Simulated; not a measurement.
Level of theory: DFT PBE, scalar-relativistic, plane waves, PAW. Settings: cutoff 420 eV, Γ-centred meshes spaced at most about 0.3 Å⁻¹, and about 0.25 Å⁻¹ or finer for metals (2π included), Gaussian smearing. No spin polarisation.

Temperature and zero-point effects are left out.

Problem. Which of these relaxed structures of HfTe6Mo is the lowest in energy?
A.

```xyz
8
Lattice="6.6942 0.0000 0.0000 -3.3471 5.7974 0.0000 0.0000 0.0000 6.1288" Properties=species:S:1:pos:R:3 pbc="T T T"
Hf    0.0000    0.0000    0.0000
Te   -2.1442    3.8553    4.4333
Te    2.1442    3.8553    1.6955
Te    1.0638    5.7267    4.4333
Te    1.0804    2.0128    4.4333
Te   -1.0804    2.0128    1.6955
Te   -1.0638    5.7267    1.6955
Mo    0.0000    3.8649    0.0000
```

B.

```xyz
8
Lattice="6.6704 0.0000 0.0000 -3.3352 5.7768 0.0000 0.0000 0.0000 6.1933" Properties=species:S:1:pos:R:3 pbc="T T T"
Hf    0.0000    0.0000    0.0000
Te    2.3298    0.0000    1.6379
Te   -2.1703    3.7591    4.5554
Te    1.1649    2.0176    4.5554
Te   -1.1649    2.0176    1.6379
Te    2.1703    3.7591    1.6379
Te    4.3407    0.0000    4.5554
Mo    0.0000    0.0000    3.0967
```

Solution. B. The other, A, lies 35 meV/atom higher. Forms: B P-31m; A P312. Counting Te atoms around Hf and Mo (those within 1.25 times the shortest such distance or 1.15 times the sum of covalent radii): B has Hf 6, Mo 6; A has Hf 6, Mo 6. Both come from invented guesses. The lowest form computed isn't among them: it has space group P3m1 (No. 156), 30.7 Å³/atom and lies 59 meV/atom below the best shown.

Weakly bound directions are ill-defined at this level, which has no dispersion term (P-31m), and this can change margins and order among such cells. Spin–orbit coupling, which can matter for Hf and Te, is left out. Cells relaxed within their symmetry can be saddle points. Some types were kept out of the candidates beforehand, so the set may lack a known form.
